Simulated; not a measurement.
# Structure optimisation: gallium, beta-Sn type

All numbers below come from an electronic-structure code, DFT, RPBE, plane waves (420 eV) with PAW, scalar-relativistic. The PAW files were generated under PBE, with cores re-solved for the functional.

k-point mesh 12×12×8, Fermi-Dirac smearing 0.1 eV, no spin polarisation. Cell and atoms relax.

Starting structure:

```cif
data_structure
_symmetry_space_group_name_H-M 'P 1'
_symmetry_Int_Tables_number 1
_cell_length_a 4.0339
_cell_length_b 4.0339
_cell_length_c 4.0339
_cell_angle_alpha 97.454
_cell_angle_beta 97.454
_cell_angle_gamma 137.779
_cell_volume 41.15
loop_
_atom_site_label
_atom_site_type_symbol
_atom_site_fract_x
_atom_site_fract_y
_atom_site_fract_z
_atom_site_occupancy
Ga1 Ga 0.00000 0.00000 0.00000 1
Ga2 Ga 0.75000 0.25000 0.50000 1
```

Q: The pressure at the start is -0.2 GPa. By how much does the volume change?

A: From 20.57 to 20.24 Å³ per atom, -1.6 %. The final cell has a = 2.845 Å, b = 6.971 Å, c = 4.136 Å, β = 99.27°.

The cell has left the beta-Sn structure type; it ends in C2/c.

Q: How much energy does the relaxation gain?

A: 29.0 meV per atom.

The k-point mesh keeps fewer symmetry operations than the starting structure has, so the cell can leave it.

Timing: the RPBE relaxation behind this (2 atoms in its input) needed 78 s on 2 threads of Intel Xeon Platinum 8375C (Ice Lake). The host was shared, so the time is rough. The program was a development build.
